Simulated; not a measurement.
Relaxing CaSbC

Computed with DFT PBE, scalar-relativistic, plane waves, PAW. Cutoff 420 eV, Γ-centred k mesh, Gaussian smearing, no spin polarisation in the final step.

CaSbC was placed on the sites of a reported KLiTe cell (P4/nmm, No. 129), with Sb in place of K, Ca in place of Li, C in place of Te, at a guessed volume.

```
CELL_PARAMETERS angstrom
4.35872 0.00000 0.00000
0.00000 4.35872 0.00000
0.00000 0.00000 6.95107
ATOMIC_POSITIONS crystal
Ca 0.00000 0.00000 0.00000
Ca 0.50000 0.50000 0.00000
Sb 0.50000 0.00000 0.67000
Sb 0.00000 0.50000 0.33000
C 0.50000 0.00000 0.20560
C 0.00000 0.50000 0.79440
```

Cell and atoms relax at zero pressure; the relaxation can't lower the symmetry of the start. After a coarse first stage the cell is made exact in the group found at 0.06 Å.

Energies over the elements count from the elements' standard structures at the same level, with no empirical corrections.

**Question.** Describe the relaxed structure.

**Answer.** It keeps P4/nmm (No. 129), but not the shape of the type it started on. Conventional cell: a = 4.887 Å, c = 6.161 Å. Ca has 4 C at 2.52 Å; Sb has 1 C at 2.02 Å; around C lie 1 Sb at 2.02 Å and 4 Ca at 2.52 Å.

```cif
data_structure
_symmetry_space_group_name_H-M 'P4/nmm:1'
_symmetry_Int_Tables_number 129
_cell_length_a 4.8874
_cell_length_b 4.8874
_cell_length_c 6.1613
_cell_angle_alpha 90.000
_cell_angle_beta 90.000
_cell_angle_gamma 90.000
_cell_volume 147.17
loop_
_atom_site_label
_atom_site_type_symbol
_atom_site_symmetry_multiplicity
_atom_site_Wyckoff_symbol
_atom_site_fract_x
_atom_site_fract_y
_atom_site_fract_z
_atom_site_occupancy
Ca1 Ca 2 a 0.00000 0.00000 0.00000 1
Sb1 Sb 2 c 0.50000 0.00000 0.42924 1
C1 C 2 c 0.50000 0.00000 0.10164 1
```

**Question.** What are its volume, energy, density and gap?

**Answer.** The volume per atom is 24.53 Å³ and the density is 3.92 g/cm³. The energy over the elements is 0.36 eV/atom and the gap on the 8×8×6 mesh is 0 eV (a metal).

The final run used a 8×8×6 mesh on its 6-atom cell and 0.10 eV smearing. The k mesh leaves about 4 meV/atom of noise in metals. Spin–orbit coupling is left out. Symmetry constrained the relaxation, so the result can be a saddle point.

Cost: 3 runs of about 2.9 core-minutes in all, on Arm Neoverse V2 (shared hosts).